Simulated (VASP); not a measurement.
**A VASP 6.6.1 single-point calculation on CuCl**

INCAR

```
PREC = Accurate
LCHARG = .FALSE.
ENCUT = 520
ISIF = 2
GGA = PE
LDAUTYPE = 2
LDAUU = 6.0 0
LDAU = .TRUE.
NELM = 97
LDAUJ = 0 0
SIGMA = 0.02
LREAL = .FALSE.
LMAXMIX = 4
ISMEAR = -1
LASPH = .TRUE.
IBRION = -1
LDAUL = 2 -1
NBANDS = 16
NSW = 0
EDIFF = 1E-8
LWAVE = .FALSE.
```

KPOINTS

```
KPOINTS created by Atomic Simulation Environment
0
Monkhorst-Pack
8 8 8
0 0 0
```

POSCAR

```
Cu Cl
 1.0000000000000000
    -0.0000000000000000    2.5407719085678253    2.5407719085678253
     2.5407719085678253   -0.0000000000000000    2.5407719085678253
     2.5407719085678253    2.5407719085678253    0.0000000000000000
 Cu  Cl
   1   1
Cartesian
  0.0000000000000000  0.0000000000000000  0.0000000000000000
  2.5407719085678249  2.5407719085678249  2.5407719085678249
```

The recommended PBE PAW datasets give the neutral cell 18 valence electrons.

Command

```
mpirun -np 1 vasp_std
```

OSZICAR

```
N       E                     dE             d eps       ncg     rms          rms(c)
DAV:   1     0.115711896358E+03    0.11571E+03   -0.86937E+03  1968   0.150E+03
DAV:   2     0.431346983627E+01   -0.11140E+03   -0.10238E+03  2136   0.283E+02
DAV:   3    -0.448827929531E+01   -0.88017E+01   -0.87149E+01  2440   0.811E+01
DAV:   4    -0.465895090024E+01   -0.17067E+00   -0.17055E+00  2248   0.108E+01
DAV:   5    -0.466399126388E+01   -0.50404E-02   -0.50397E-02  2648   0.205E+00    0.531E+00
DAV:   6    -0.462461988443E+01    0.39371E-01   -0.54218E-02  2912   0.358E+00    0.329E+00
DAV:   7    -0.462860795820E+01   -0.39881E-02   -0.37622E-02  3008   0.235E+00    0.902E-01
DAV:   8    -0.462931826632E+01   -0.71031E-03   -0.35092E-03  2632   0.581E-01    0.101E-01
DAV:   9    -0.462932137755E+01   -0.31112E-05   -0.29155E-04  2560   0.411E-01    0.601E-02
DAV:  10    -0.462936279805E+01   -0.41421E-04   -0.54666E-05  2840   0.926E-02    0.251E-02
DAV:  11    -0.462936535640E+01   -0.25584E-05   -0.10364E-05  3072   0.609E-02    0.420E-03
DAV:  12    -0.462936568205E+01   -0.32565E-06   -0.15739E-06  2584   0.108E-02    0.454E-03
DAV:  13    -0.462936580909E+01   -0.12703E-06   -0.19287E-07  2944   0.593E-03    0.107E-03
DAV:  14    -0.462936581477E+01   -0.56834E-08   -0.16564E-08  2160   0.115E-03
   1 F= -.46293658E+01 E0= -.46293658E+01  d E =-.508891E-12
```

From OUTCAR

```
k-points           NKPTS =     60   k-points in BZ     NKDIM =     60   number of bands    NBANDS=     16

   NELECT =      18.0000    total number of electrons

   dimension x,y,z NGX =    28 NGY =   28 NGZ =   28
   dimension x,y,z NGXF=    56 NGYF=   56 NGZF=   56

  energy-cutoff  :      520.00
  volume of cell :       32.80
      direct lattice vectors                 reciprocal lattice vectors
     0.000000000  2.540771909  2.540771909    -0.196790589  0.196790589  0.196790589
     2.540771909  0.000000000  2.540771909     0.196790589 -0.196790589  0.196790589
     2.540771909  2.540771909  0.000000000     0.196790589  0.196790589 -0.196790589

 k-points in reciprocal lattice and weights: KPOINTS created by Atomic Simulation Env
   0.06250000  0.06250000  0.06250000       0.004
   0.18750000  0.06250000  0.06250000       0.012
   0.31250000  0.06250000  0.06250000       0.012
   0.43750000  0.06250000  0.06250000       0.012
  -0.43750000  0.06250000  0.06250000       0.012
  -0.31250000  0.06250000  0.06250000       0.012
  -0.18750000  0.06250000  0.06250000       0.012
  -0.06250000  0.06250000  0.06250000       0.012
   ...

 E-fermi :   4.9165

 k-point     1 :       0.0625    0.0625    0.0625
  band No.  band energies     occupation
      1     -11.6018      2.00000
      2       1.7715      2.00000
      3       1.8091      2.00000
      4       1.8091      2.00000
      5       2.4267      2.00000
      6       2.4267      2.00000
      7       2.5277      2.00000
      8       2.6437      2.00000
      9       2.6437      2.00000
     10       6.5318      0.00000
     11      14.5970      0.00000
     12      14.9490      0.00000
     13      14.9490      0.00000
     14      17.1104      0.00000
     15      17.1104      0.00000
     16      18.4978      0.00000

 k-point     2 :       0.1875    0.0625    0.0625
  band No.  band energies     occupation
      1     -11.4651      2.00000
      2       0.7579      2.00000
      3       1.2032      2.00000
      4       1.4786      2.00000
      5       2.4753      2.00000
      6       2.4756      2.00000
      7       2.6949      2.00000
      8       2.9240      2.00000
      9       3.3853      2.00000
     10       7.5081      0.00000
     11      13.6125      0.00000
     12      14.3602      0.00000
     13      14.8432      0.00000
     14      15.5507      0.00000
     15      17.0047      0.00000
     16      18.6603      0.00000

 k-point     3 :       0.3125    0.0625    0.0625
  band No.  band energies     occupation
      1     -11.1800      2.00000
      2      -0.5127      2.00000
      3       0.6876      2.00000
      4       0.8185      2.00000
      5       2.5831      2.00000
      6       2.6068      2.00000
      7       2.8069      2.00000
      8       3.5625      2.00000
      9       4.0490      2.00000
     10       8.7763      0.00000
     11      12.4480      0.00000
     12      13.3165      0.00000
     13      13.3534      0.00000
     14      16.5099      0.00000
     15      17.7256      0.00000
     16      18.2205      0.00000

 ...

  Total        0.4514999      0.4514999      0.4514999      0.0000000      0.0000000     -0.0000000
  in kB       22.0516547     22.0516547     22.0516547      0.0000000      0.0000000     -0.0000000
  external PRESSURE =      22.0516547 kB  Pullay stress =       0.0000000 kB

 POSITION                                       TOTAL-FORCE (eV/Angst)
 -----------------------------------------------------------------------------------
      0.00000      0.00000      0.00000         0.000000      0.000000     -0.000000
      2.54077      2.54077      2.54077         0.000000      0.000000      0.000000
 -----------------------------------------------------------------------------------
    total drift:                                0.000000      0.000000      0.000000

  FREE ENERGIE OF THE ION-ELECTRON SYSTEM (eV)
  ---------------------------------------------------
  free  energy   TOTEN  =        -4.6293658148 eV

  energy  without entropy=       -4.6293658148  energy(sigma->0) =       -4.62936581
```

It converged. Results: gap between bands v and c on the k mesh 2.11 eV; least direct gap on the k mesh 3.89 eV; pressure 2.2 GPa. Band v is the last that the valence electrons fill when counted band by band, and c is the next.

The shifted mesh misses Γ, so a band edge there is missed.

On sound settings PBE gives a gap of 0.36 eV on its mesh and a pressure of 2.1 GPa for the intended cell.

The run took about 29 s on one core of a shared host (Intel Xeon Platinum 8488C) and held 0.17 GiB at most.
